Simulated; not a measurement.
CdI2 built on the CdCl2 prototype, relaxed with r2SCAN+rVV10, was run under altered settings. All numbers are computed, without spin polarisation but where a row says otherwise.

```
CELL_PARAMETERS angstrom
2.12527 1.22703 6.89297
-2.12527 1.22703 6.89297
0.00000 -2.45405 6.89297
ATOMIC_POSITIONS crystal
Cd 0.00000 0.00000 0.00000
I 0.25034 0.25034 0.25034
I 0.74966 0.74966 0.74966
```

The base run's other keys:
```yaml
kpoints:
  mp_grid: { grid: [4, 4, 4] }
hamiltonian:
  xc: hse06
scf:
  occupations: { method: fixed }
  n_extra_bands: 4
```

It takes 15 iterations with 2123 plane waves at 420 eV and 13 k points, and leaves a mean stress of +0.91 GPa. The gap over this mesh is 3.044 eV.

Outcomes, with energy and stress as changes against the base:
```
                                    setting    outcome  ΔF (meV/atom)  Δ mean stress (GPa)  gap on the mesh (eV)  iterations
  PBE hybrid, exx coeff 0.05, omega 0.3 1/Å  converged              –                 +0.7                 2.239          12
                    hamiltonian.xc: lc_wpbe  converged              –                 -1.6                 7.727          19
   PBE hybrid, exx coeff 0.2, omega 0.3 1/Å  converged              –                 +0.2                 2.689          13
PBE hybrid, exx coeff 0.4, omega 0.2078 1/Å  converged              –                 -0.4                 3.658          18
```
A dash marks a value that wasn't obtained or can't be compared. Stress is positive in compression.

- PBE hybrid, exx coeff 0.05, omega 0.3 1/Å. That is 5 % exact exchange, screened with ω = 0.3 1/Å, against HSE06's 25 % screened at 0.208 1/Å. The mean stress moves by +0.7 GPa and the gap on the mesh by -0.805 eV (to 2.239). Totals of different functionals aren't comparable.
- hamiltonian.xc: lc_wpbe. The mean stress moves by -1.6 GPa and the gap on the mesh by +4.682 eV (to 7.727). It's another functional on the same cell, so totals aren't comparable.
- PBE hybrid, exx coeff 0.2, omega 0.3 1/Å. That is 20 % exact exchange, screened with ω = 0.3 1/Å, against HSE06's 25 % screened at 0.208 1/Å. The mean stress moves by +0.2 GPa and the gap on the mesh by -0.355 eV (to 2.689). Totals of different functionals aren't comparable.
- PBE hybrid, exx coeff 0.4, omega 0.2078 1/Å. That is 40 % exact exchange, screened with ω = 0.2078 1/Å, against HSE06's 25 % screened at 0.208 1/Å. The mean stress moves by -0.4 GPa and the gap on the mesh by +0.613 eV (to 3.658). Totals of different functionals aren't comparable.

No spin-orbit coupling is included; it can move band edges with weight on the heavy atoms by tenths of an eV.

The stress of a hybrid is loosely converged in these runs.

Cost: 5 timed runs behind this (inputs of 3 atoms) needed 53 to 80 s of wall time each (median 62 s), on 4 threads (processor not recorded). Among them: HSE06 single point, 63 s. Launch command: `dft run input.yaml --threads 4 --pin off --max-ram 3686MiB --backend cpu --events-out ev --progress --plain --runs-dir out`. The program was a development build.
